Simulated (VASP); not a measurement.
# Si7Ge (Amm2) in VASP: further runs

The runs below take Si7Ge through relaxation of cell and atoms, with PBEsol.

Program: VASP 6.6.1. These are calculated values, not measurements. Logs are shortened: lines on timing, memory, paths and dates and some standing lists are left out, and cuts for length are marked.

### Step 1. The crystal as given

It takes space group Amm2 (No. 38, orthorhombic). The conventional cell has a = 3.863 Å, b = 7.726 Å, c = 10.926 Å, α = 90.00°, β = 90.00°, γ = 90.00°. Around Ge (site symmetry mm2) lie 4 Si at 2.37 Å. Si (site symmetry m) is surrounded by 4 Si at 2.37 Å. Si (site symmetry mm2) has 4 Si at 2.37 Å as nearest neighbours. Si (site symmetry mm2) is surrounded by 2 Ge at 2.37 Å and 2 Si at 2.37 Å. Si (site symmetry m) has 1 Ge at 2.37 Å and 3 Si at 2.37 Å as nearest neighbours. Around Si (site symmetry mm2) lie 4 Si at 2.37 Å.

The cell was built by a generator and needn't be a form met in nature.

### Step 2. Relaxation of cell and atoms, PBEsol

Contents of INCAR:

```
PREC     = Accurate       # precision mode
ENCUT    = 600            # plane-wave cutoff, eV
EDIFF    = 1E-6           # SCF threshold, eV
ISMEAR   = 0              # smearing method
SIGMA    = 0.03           # smearing width, eV
LREAL    = False          # projectors in reciprocal space
LASPH    = True           # aspherical terms in the spheres
NELM     = 80             # most SCF steps
ALGO     = Normal         # electronic algorithm
ISIF     = 3              # what is computed and relaxed
LWAVE    = False          # write WAVECAR
LCHARG   = False          # write CHGCAR
GGA      = PS             # functional
IBRION   = 2              # ionic algorithm
NSW      = 90             # ionic steps
EDIFFG   = -0.01          # ionic threshold
LUSENCCL = False
```

Contents of KPOINTS:

```
Automatic mesh
0
Gamma
  6 6 6
```

Contents of POSCAR:

```
Si7Ge
1.0
    0.0000000000      5.4628031700      5.4628031700
    5.4628031700      0.0000000000      5.4628031700
    5.4628031700      5.4628031700      0.0000000000
Ge Si
2 14
Direct
    0.3750000000      0.3750000000      0.3750000000
    0.3750000000      0.3750000000      0.8750000000
    0.3750000000      0.8750000000      0.3750000000
    0.3750000000      0.8750000000      0.8750000000
    0.8750000000      0.3750000000      0.3750000000
    0.8750000000      0.3750000000      0.8750000000
    0.8750000000      0.8750000000      0.3750000000
    0.8750000000      0.8750000000      0.8750000000
    0.2500000000      0.2500000000      0.2500000000
    0.2500000000      0.2500000000      0.7500000000
    0.2500000000      0.7500000000      0.2500000000
    0.2500000000      0.7500000000      0.7500000000
    0.7500000000      0.2500000000      0.2500000000
    0.7500000000      0.2500000000      0.7500000000
    0.7500000000      0.7500000000      0.2500000000
    0.7500000000      0.7500000000      0.7500000000
```

Potentials or basis: VASP PAW PBE potentials, release 64 (Ge_d, Si).

The run is started by

```console
cat potpaw_PBE.64/Ge_d/POTCAR potpaw_PBE.64/Si/POTCAR > POTCAR
mpirun -np 1 vasp_std > vasp.out
```

OUTCAR:

```text
PREC = Accurate
   ENCUT = 600
   EDIFF = 1E-6
   ISMEAR = 0
   LREAL = False
   LASPH = True
   NELM = 80
   ISIF = 3
   GGA = PS
   IBRION = 2
   NSW = 90
   EDIFFG = -0.01

 ion  position               nearest neighbor table
   1  0.375  0.375  0.375-   9 2.37  10 2.37  11 2.37  13 2.37
   2  0.375  0.375  0.875-   9 2.37  10 2.37  12 2.37  14 2.37
   3  0.375  0.875  0.375-   9 2.37  11 2.37  12 2.37  15 2.37
   4  0.375  0.875  0.875-  10 2.37  11 2.37  12 2.37  16 2.37
   5  0.875  0.375  0.375-   9 2.37  13 2.37  14 2.37  15 2.37
   6  0.875  0.375  0.875-  10 2.37  13 2.37  14 2.37  16 2.37
[... 8 lines left out ...]
  15  0.750  0.750  0.250-   3 2.37   5 2.37   7 2.37   8 2.37
  16  0.750  0.750  0.750-   4 2.37   6 2.37   7 2.37   8 2.37

  LATTYP: Found a face centered cubic cell.
 ALAT       =    10.9256063400

  Lattice vectors:

 A1 = (   0.0000000000,   5.4628031700,   5.4628031700)
 A2 = (   5.4628031700,   0.0000000000,   5.4628031700)
 A3 = (   5.4628031700,   5.4628031700,   0.0000000000)

Analysis of symmetry for initial positions (statically):
=====================================================================
 Subroutine PRICEL returns following result:

  LATTYP: Found a base centered orthorhombic cell.
 ALAT       =     7.7255703316
 B/A-ratio  =     1.4142135624
 C/A-ratio  =     0.5000000000

  Lattice vectors:

 A1 = (  -2.7314015850,   2.7314015850,  -5.4628031700)
 A2 = (  -2.7314015850,   2.7314015850,   5.4628031700)
 A3 = (   2.7314015850,   2.7314015850,   0.0000000000)

   2 primitive cells build up your supercell.

 Routine SETGRP: Setting up the symmetry group for a
 face centered cubic supercell.

 Subroutine GETGRP returns: Found  4 space group operations
 (whereof  4 operations were pure point group operations)
 out of a pool of 48 trial point group operations.

The static configuration has the point symmetry C_2v.

Analysis of symmetry for dynamics (positions and initial velocities):
=====================================================================
 Subroutine PRICEL returns following result:

  LATTYP: Found a base centered orthorhombic cell.
 ALAT       =     7.7255703316
 B/A-ratio  =     1.4142135624
 C/A-ratio  =     0.5000000000

  Lattice vectors:

 A1 = (  -2.7314015850,   2.7314015850,  -5.4628031700)
 A2 = (  -2.7314015850,   2.7314015850,   5.4628031700)
 A3 = (   2.7314015850,   2.7314015850,   0.0000000000)

   2 primitive cells build up your supercell.

 Routine SETGRP: Setting up the symmetry group for a
 face centered cubic supercell.

 Subroutine GETGRP returns: Found  4 space group operations
 (whereof  4 operations were pure point group operations)
 out of a pool of 48 trial point group operations.

The dynamic configuration has the point symmetry C_2v.

 Subroutine INISYM returns: Found  4 space group operations
 (whereof  4 operations are pure point group operations),
 and found     2 'primitive' translations

----------------------------------------------------------------------------------------

                                     Primitive cell

  volume of cell :     163.0222

  direct lattice vectors                    reciprocal lattice vectors
    -2.731401585  2.731401585 -5.462803170    -0.091528101  0.091528101 -0.091528101
    -2.731401585  2.731401585  5.462803170    -0.091528101  0.091528101  0.091528101
     2.731401585  2.731401585  0.000000000     0.183056202  0.183056202  0.000000000

  length of vectors
     6.690540166  6.690540166  3.862785166     0.158531321  0.158531321  0.258880563

  position of ions in fractional coordinates (direct lattice)
     0.625000000  0.375000000  0.500000000
     0.125000000  0.375000000  1.000000000
     0.625000000  0.875000000  1.000000000
     0.125000000  0.875000000  0.500000000
     0.750000000  0.250000000  1.000000000
     0.250000000  0.250000000  0.500000000
     0.750000000  0.750000000  0.500000000
     0.250000000  0.750000000  1.000000000

  ion indices of the primitive-cell ions
   primitive index   ion index
                 1           1
                 2           3
                 3           5
                 4           7
                 5           9
                 6          11
                 7          13
                 8          15

----------------------------------------------------------------------------------------

 KPOINTS: Automatic mesh

Automatic generation of k-mesh.
 Grid dimensions read from file:
 generate k-points for:    6    6    6

 Generating k-lattice:

  Cartesian coordinates                     Fractional coordinates (reciprocal lattice)
    -0.015254683  0.015254683  0.015254683     0.166666667  0.000000000  0.000000000
     0.015254683 -0.015254683  0.015254683     0.000000000  0.166666667  0.000000000
     0.015254683  0.015254683 -0.015254683     0.000000000  0.000000000  0.166666667

  Length of vectors
     0.026421887  0.026421887  0.026421887

  Shift w.r.t. Gamma in fractional coordinates (k-lattice)
     0.000000000  0.000000000  0.000000000

 Subroutine IBZKPT returns following result:
 ===========================================

 Found     46 irreducible k-points:

 Following reciprocal coordinates:
            Coordinates               Weight
  0.000000  0.000000  0.000000      1.000000
  0.166667  0.000000  0.000000      4.000000
  0.000000  0.000000  0.166667      4.000000
  0.333333  0.000000  0.000000      4.000000
  0.000000  0.000000  0.333333      4.000000
  0.500000  0.000000  0.000000      2.000000
[... 16 lines left out ...]
  0.000000 -0.166667  0.166667      8.000000
  0.166667  0.166667  0.333333      2.000000
 [... further k-points ...]
   k-points           NKPTS =     46   k-points in BZ     NKDIM =     46   number of bands    NBANDS=     51
   number of dos      NEDOS =    301   number of ions     NIONS =     16
   total plane-waves  NPLWV = 262144
   dimension x,y,z NGX =    64 NGY =   64 NGZ =   64
   dimension x,y,z NGXF=   128 NGYF=  128 NGZF=  128
   ions per type =               2  14
   NGX,Y,Z   is equivalent  to a cutoff of  13.77, 13.77, 13.77 a.u.
   NGXF,Y,Z  is equivalent  to a cutoff of  27.54, 27.54, 27.54 a.u.
 SYSTEM =  unknown system
   PREC   = accura    normal or accurate (medium, high low for compatibility)
   ISTART =      0    job   : 0-new  1-cont  2-samecut
   ICHARG =      2    charge: 1-file 2-atom 10-const
   ISPIN  =      1    spin polarized calculation?
   LNONCOLLINEAR =      F non collinear calculations
   LSORBIT =      F    spin-orbit coupling
   LASPH  =      T    aspherical Exc in radial PAW
   ENCUT  =  600.0 eV  44.10 Ry    6.64 a.u.  15.43 15.43 15.43*2*pi/ulx,y,z
   NELM   =     80;   NELMIN=  2; NELMDL= -5     # of ELM steps
   EDIFF  = 0.1E-05   stopping-criterion for ELM
   LREAL  =      F    real-space projection
   EDIFFG = -.1E-01   stopping-criterion for IOM
   NSW    =     90    number of steps for IOM
   IBRION =      2    ionic relax: 0-MD 1-quasi-New 2-CG
   NFREE  =      1    steps in history (QN), initial steepest desc. (CG)
   ISIF   =      3    stress and relaxation
   ISYM   =      2    0-nonsym 1-usesym 2-fastsym
   POTIM  = 0.5000    time-step for ionic-motion
   TEBEG  =    0.0;   TEEND  =   0.0 temperature during run
   PSTRESS=    0.0 pullay stress
   NELECT =      84.0000    total number of electrons
   NUPDOWN=      -1.0000    fix difference up-down
   EMIN   =  10.00;   EMAX   =-10.00  energy-range for DOS
   EFERMI =   0.00;   METHOD = LEGACY
   ISMEAR =     0;   SIGMA  =   0.03  broadening in eV -4-tet -1-fermi 0-gaus
   EFERMI_NEDOS =   21; number of points for ismear=-14 and -15
   IALGO  =     38    algorithm
   IMIX   =      4    mixing-type and parameters
     AMIX     =   0.40;   BMIX     =  1.00
     AMIX_MAG =   1.60;   BMIX_MAG =  1.00
  volume/ion in A,a.u.               =      20.38       137.52
  Fermi-wavevector in a.u.,A,eV,Ry     =   1.041699  1.968526 14.764191  1.085137
  Thomas-Fermi vector in A             =   2.176332
   LORBIT       =      0    0 simple, 1 ext, 2 COOP (PROOUT), +10 PAW based schemes
   GGA     = PS    functional components
   LHFCALC =     F    Hartree Fock is set to
   AEXX    =    0.0000 exact exchange contribution
   IVDW    =     0    specifies the selected vdW correction
   LEPSILON=     F    determine dielectric tensor
   LRPA    =     F    only Hartree local field effects (RPA)
 conjugate gradient relaxation of ions
 non-spin polarized calculation
 Gauss-broadening in eV      SIGMA  =   0.03
  energy-cutoff  :      600.00
  volume of cell :      326.04
 maximum number of plane-waves:     10969
 NGX is ok and might be reduce to    64
   NGX = 31   NGY = 31   NGZ = 31

--------------------------------------- Ionic step        1  -------------------------------------------

 number of electron      84.0000013 magnetization

 Free energy of the ion-electron system (eV)
  ---------------------------------------------------
  ext. energy  EPLUGINS =         0.00000000
  ---------------------------------------------------
  free energy    TOTEN  =       -90.21732751 eV

  energy without entropy =      -90.21732751  energy(sigma->0) =      -90.21732751

------------------------ aborting loop because EDIFF is reached ----------------------------------------

  FORCE on cell =-STRESS in cart. coord.  units (eV):
  Direction    XX          YY          ZZ          XY          YZ          ZX
  --------------------------------------------------------------------------------------
  -------------------------------------------------------------------------------------
  Total       -0.1231188     -0.1231188     -0.1317740      0.0031214      0.0000000      0.0000000
  in kB       -0.6050039     -0.6050039     -0.6475358      0.0153385      0.0000000      0.0000000
  external PRESSURE =      -0.6191812 kB  Pullay stress =       0.0000000 kB
[... 185 lines left out ...]
  energy  without entropy=      -90.2508589724  energy(sigma->0) =      -90.25085897

--------------------------------------- Ionic step        5  -------------------------------------------

 number of electron      84.0000014 magnetization

 Free energy of the ion-electron system (eV)
  ---------------------------------------------------
  ext. energy  EPLUGINS =         0.00000000
  ---------------------------------------------------
  free energy    TOTEN  =       -90.25108760 eV

  energy without entropy =      -90.25108760  energy(sigma->0) =      -90.25108760

 E-fermi :   5.8747     XC(G=0):  -9.6338

 val. band max:        5.6692631072   @ k =   0.0000   0.0000   0.0000
 cond. band min:       6.0393841224   @ k =   0.0000   0.0000   0.0000
 fundamental gap:      0.3701210152
 Fermi energy:         5.8747370257

 k-point     1 :       0.0000    0.0000    0.0000
  band No.  band energies     occupation
      1     -18.4549      2.00000
      2     -18.4524      2.00000
      3     -18.4506      2.00000
      4     -18.4502      2.00000
      5     -18.4479      2.00000
      6     -18.4463      2.00000
[... 1285 lines left out ...]
     50       7.9431      0.00000
     51       8.1032      0.00000

 [... further k-points ...]

------------------------ aborting loop because EDIFF is reached ----------------------------------------

  FORCE on cell =-STRESS in cart. coord.  units (eV):
  Direction    XX          YY          ZZ          XY          YZ          ZX
  --------------------------------------------------------------------------------------
  -------------------------------------------------------------------------------------
  Total       -0.0389388     -0.0389388     -0.0419671      0.0000089      0.0000000      0.0000000
  in kB       -0.1915157     -0.1915157     -0.2064102      0.0000436      0.0000000      0.0000000
  external PRESSURE =      -0.1964806 kB  Pullay stress =       0.0000000 kB
[... 31 lines left out ...]
  FREE ENERGIE OF THE ION-ELECTRON SYSTEM (eV)
  ---------------------------------------------------
  free  energy   TOTEN  =       -90.2510876039 eV

  energy  without entropy=      -90.2510876039  energy(sigma->0) =      -90.25108760

 reached required accuracy - stopping structural energy minimisation
```

Run time: 21 min. Hardware: 1 × NVIDIA H100 80GB with 1 thread of AMD EPYC 7R13 (Zen 3), shared host; peak memory 1.9 GiB.

What came out:

```yaml
Free_energy: -90.2511 eV
Relaxed_volume: 20.36 Å³/atom
Relaxed_cell: a = 7.723 Å, b = 7.723 Å, c = 7.724 Å, α = 60.00°, β = 60.00°, γ = 60.00°
Space_group_after_relaxing_to_0.05_Å: Amm2 (No. 38)
Energy_gained_by_relaxing: 2.1 meV/atom
Ionic_steps: 5
Pressure_after_relaxing: 0.0 GPa
Largest_force_after_relaxing: 0.008 eV/Å
Band_gap_on_the_k_mesh: 0.37 eV
```

Forces on the atoms (eV/Å):
```
Ge   0.000  0.000  0.006
Ge   0.000  0.000  0.006
Si  -0.006  0.006 -0.001
Si  -0.006  0.006 -0.001
Si   0.006 -0.006 -0.001
Si   0.006 -0.006 -0.001
Si   0.000  0.000 -0.006
Si   0.000  0.000 -0.006
Si   0.000  0.000  0.008
Si   0.000  0.000  0.008
Si  -0.002  0.002 -0.006
Si  -0.002  0.002 -0.006
Si   0.002 -0.002 -0.006
Si   0.002 -0.002 -0.006
Si   0.000  0.000  0.005
Si   0.000  0.000  0.005
```

The path:
```csv
step,energy change (eV),largest force (eV/Å),pressure (GPa),volume (Å³)
1,0.0000,0.4647,-0.06,326.04
2,-0.0320,0.1007,0.01,325.67
3,-0.0335,0.0299,0.04,325.57
4,-0.0335,0.0310,0.03,325.56
5,-0.0338,0.0079,-0.02,325.75
```

Final structure:
```yaml
crystal:
  lattice:
    - [0.00025, 5.46133, 5.46087]
    - [5.46133, 0.00025, 5.46087]
    - [5.46157, 5.46157, 0.00000]
  atoms:
    - { symbol: Ge, position: [0.37497, 0.37497, 0.37503] }
    - { symbol: Ge, position: [0.37497, 0.37497, 0.87503] }
    - { symbol: Si, position: [0.37494, 0.87504, 0.37501] }
    - { symbol: Si, position: [0.37494, 0.87504, 0.87501] }
    - { symbol: Si, position: [0.87504, 0.37494, 0.37501] }
    - { symbol: Si, position: [0.87504, 0.37494, 0.87501] }
    - { symbol: Si, position: [0.87503, 0.87503, 0.37497] }
    - { symbol: Si, position: [0.87503, 0.87503, 0.87497] }
    - { symbol: Si, position: [0.24732, 0.24732, 0.25268] }
    - { symbol: Si, position: [0.24732, 0.24732, 0.75268] }
    - { symbol: Si, position: [0.24854, 0.75407, 0.24870] }
    - { symbol: Si, position: [0.24854, 0.75407, 0.74870] }
    - { symbol: Si, position: [0.75407, 0.24854, 0.24870] }
    - { symbol: Si, position: [0.75407, 0.24854, 0.74870] }
    - { symbol: Si, position: [0.75009, 0.75009, 0.24991] }
    - { symbol: Si, position: [0.75009, 0.75009, 0.74991] }
```

Caveat: the PAW data sets were made with another functional, which shifts forces and pressure a little.

### Step 3. Relaxation of cell and atoms, PBEsol

INCAR, as its differences from that of step 2:

```diff
@@ -2,3 +2,3 @@
 ENCUT    = 600            # plane-wave cutoff, eV
-EDIFF    = 1E-6           # SCF threshold, eV
+EDIFF    = 1E-7           # SCF threshold, eV
 ISMEAR   = 0              # smearing method
@@ -15,3 +15,3 @@
 NSW      = 90             # ionic steps
-EDIFFG   = -0.01          # ionic threshold
+EDIFFG   = -0.005         # ionic threshold
 LUSENCCL = False
```

KPOINTS is that of step 2.

Contents of POSCAR:

```
Si7Ge                                   
1.0
    0.0002450736      5.4613279018      5.4608746245
    5.4613279018      0.0002450736      5.4608746245
    5.4615729755      5.4615729755      0.0000000000
  Ge              Si            
     2    14
Direct
     0.3749741899580141    0.3749741899580141    0.3750258100419859
     0.3749741899580141    0.3749741899580141    0.8750258100419861
     0.3749396592884231    0.8750389117846943    0.3750107144634413
     0.3749396592884231    0.8750389117846943    0.8750107144634414
     0.8750389117846943    0.3749396592884231    0.3750107144634413
     0.8750389117846943    0.3749396592884231    0.8750107144634414
     0.8750287911854415    0.8750287911854415    0.3749712088145585
     0.8750287911854415    0.8750287911854415    0.8749712088145585
     0.2473233131722760    0.2473233131722760    0.2526766868277239
     0.2473233131722760    0.2473233131722760    0.7526766868277239
     0.2485418043382190    0.7540679898242740    0.2486951029187535
     0.2485418043382190    0.7540679898242740    0.7486951029187535
     0.7540679898242740    0.2485418043382190    0.2486951029187535
     0.7540679898242740    0.2485418043382190    0.7486951029187535
     0.7500853404486580    0.7500853404486580    0.2499146595513419
     0.7500853404486580    0.7500853404486580    0.7499146595513420
```

Potentials or basis: VASP PAW PBE potentials, release 64 (Ge_d, Si).

The run is started by

```console
cat potpaw_PBE.64/Ge_d/POTCAR potpaw_PBE.64/Si/POTCAR > POTCAR
mpirun -np 1 vasp_std > vasp.out
```

Run time: 13 min. Hardware: 1 × NVIDIA H100 80GB with 1 thread of AMD EPYC 7R13 (Zen 3), shared host; peak memory 1.9 GiB.

The run converged. Its results:

| Item | Value |
| --- | --- |
| Free energy | -90.2511 eV |
| Relaxed volume | 20.35 Å³/atom |
| Relaxed cell | a = 7.722 Å, b = 7.722 Å, c = 7.723 Å, α = 60.00°, β = 60.00°, γ = 60.00° |
| Space group after relaxing (to 0.05 Å) | Amm2 (No. 38) |
| Energy gained by relaxing | 0.0 meV/atom |
| Ionic steps | 2 |
| Pressure after relaxing | 0.0 GPa |
| Band gap on the k mesh | 0.37 eV |

Final structure:
```
Ge Si
1.0
     0.00025    5.46076    5.46025
     5.46076    0.00025    5.46025
     5.46101    5.46101    0.00000
Ge Si
2 14
Cartesian
  4.0958 4.0958 4.0952
  6.8263 6.8263 4.0952
  6.8261 4.0959 6.8252
  9.5566 6.8264 6.8252
  4.0959 6.8261 6.8252
  6.8264 9.5566 6.8252
  6.8263 6.8263 9.5555
  9.5568 9.5568 9.5555
  2.7305 2.7305 2.7013
  5.4610 5.4610 2.7013
  5.4759 2.7156 5.4742
  8.2064 5.4461 5.4742
  2.7156 5.4759 5.4742
  5.4461 8.2064 5.4742
  5.4610 5.4610 8.1916
  8.1915 8.1915 8.1916
```

Levels at points of the mesh, in eV from the valence-band top:
```
           k point  band 38  band 39  band 40  band 41  band 42  band 43  band 44  band 45  band 46  band 47
(0.00, 0.00, 0.00)    -1.18    -1.17    -0.02    -0.01     0.00     0.37     0.52     0.61     0.62     0.63
(0.50, 0.00, 0.00)    -2.18    -0.88    -0.87    -0.72    -0.71     1.30     1.30     1.31     1.35     1.49
(0.50, 0.50, 0.00)    -1.88    -1.44    -1.44    -1.31    -1.29     0.92     1.07     2.22     2.22     2.39
(0.00, 0.00, 0.50)    -2.24    -0.79    -0.79    -0.79    -0.79     1.26     1.26     1.46     1.46     1.47
(0.50, 0.00, 0.50)    -1.95    -1.40    -1.40    -1.34    -1.34     1.00     1.00     2.26     2.26     2.36
```

Caveat: the PAW data sets were made with another functional, which shifts forces and pressure a little.
